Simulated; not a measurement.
This log comes from an electronic-structure code, run on InSb, 4H polytype. The geometry is the r2SCAN minimum.

The cell given to it:
```xyz
8
Lattice="4.6308 0.0000 0.0000 -2.3154 4.0104 0.0000 0.0000 0.0000 15.1788" Properties=species:S:1:pos:R:3 pbc="T T T"
In    0.0000    0.0000    0.0051
In    0.0000    2.6736    3.7936
In    0.0000    0.0000    7.5945
In    2.3154    1.3368   11.3830
Sb    0.0000    0.0000    2.8396
Sb    0.0000    2.6736    6.6431
Sb    0.0000    0.0000   10.4290
Sb    2.3154    1.3368   14.2325
```

What the program printed (shortened):
```
scf.n_extra_bands = 6 over 56 filled bands (N_el = 112.0): the run solves 62 bands
Crystal: 8 atoms, lattice volume = 281.884 Å³
Basis set: ecut = 420 eV, 5577 PW (Γ)
Bands: 62, of which v1, the nominal top of the filled ones, is band 56 counted from 1 (55 counted from 0)
Symmetry: 12 space group operations
Space group: P63mc (ITA 186)
k-points: 14 of 72
preconditioner: auto → LDOS  [σ=0.020 eV  ℏωp=18.8 eV  β→1.0]
Free energy (F): -48330.223350 eV
Internal energy: -48330.222501 eV  (E = F + TS)
E sigma→0 (E₀):  -48330.222926 eV
Entropy (-TS):   -0.000849 eV (-0.106 meV/atom)
Fermi energy:    6.971870 eV
--- Per-component energies (eV) ---
  E_band       = -1083.603322
  E_kinetic    = 1800.267372
  E_local      = -12995.464479
  E_nonlocal   = 2919.538766
  E_hartree    = 5586.132914
  E_xc         = -1413.625348
  E_vxc        = -780.506182
  E_paw        = -34925.490265
  E_vpaw       = -3199.710822
  E_ewald      = -9301.581558
  E_smearing   = -0.000849
--- Forces (eV/Å), atoms counted from 1 ---
  atom   1  In      0.00000      0.00000      0.00390
  atom   2  In      0.00000      0.00000      0.00356
  atom   3  In      0.00000      0.00000      0.00390
  atom   4  In      0.00000      0.00000      0.00356
  atom   5  Sb      0.00000      0.00000    -0.00350
  atom   6  Sb      0.00000      0.00000    -0.00399
  atom   7  Sb      0.00000      0.00000    -0.00350
  atom   8  Sb      0.00000      0.00000    -0.00399
--- Stress (GPa, compression-positive) ---
        1.471050       0.000000       0.000000
        0.000000       1.471050       0.000000
        0.000000       0.000000       1.429637
  P = ⅓ Tr σ = 1.4572 GPa (14.572 kbar)
--- Band table (eV; the first three rows and the last of 14) ---
  k-point 0: bands = […, 6.3782, 6.4150, 6.4150, 6.5744, 6.9035, 6.9706, 6.9706, 7.3450, 7.6649, 7.8898, …]
  k-point 1: bands = […, 6.0921, 6.0921, 6.7758, 6.7758, 6.7758, 6.7758, 7.4558, 7.4558, 7.8684, 7.8684, …]
  k-point 2: bands = […, 5.4439, 5.5878, 6.0452, 6.0548, 6.5825, 6.6865, 8.0874, 8.4537, 8.5864, 8.9568, …]
  k-point 13: bands = […, 4.2418, 4.2418, 5.0403, 5.0403, 5.2850, 5.2850, 8.7946, 8.7946, 9.4565, 9.4565, …]
```

Question: Which of these blocks stood in the input: relax, gw, phonons, dielectric, magnetization (spin_orbit)?

Answer: None of them. A single point prints forces and stress when the output block asks for them.

Question: Which k mesh was typed?

Answer: 6×6×2, Γ-centred. This is one of several that fit.

Question: How were the bands filled?

Answer: With smearing of width σ = 0.02 eV (Fermi-Dirac in this run).

Question: Which functional?

Answer: PBE. The compression on the r2SCAN cell fits PBE, which tends to larger cells. The lines shown narrow the functional down without fixing it; this is the one that was run.

With PBE the gap closes, the bands meeting at Γ.

Command: `dft run input.yaml --threads 2 --pin off --max-ram 20275MiB --backend cpu --events-out ev --progress --plain --runs-dir out`. It took 33 s on 2 threads of AMD EPYC 7R13 Processor (Zen 3), on a shared host, load about 2.4 per core; peak host memory 1.4 GiB.

Spin-unpolarised throughout. Whether this structure exists isn't addressed.

Spin-orbit coupling is left out, which matters wherever the heavy atoms make up the band edges.
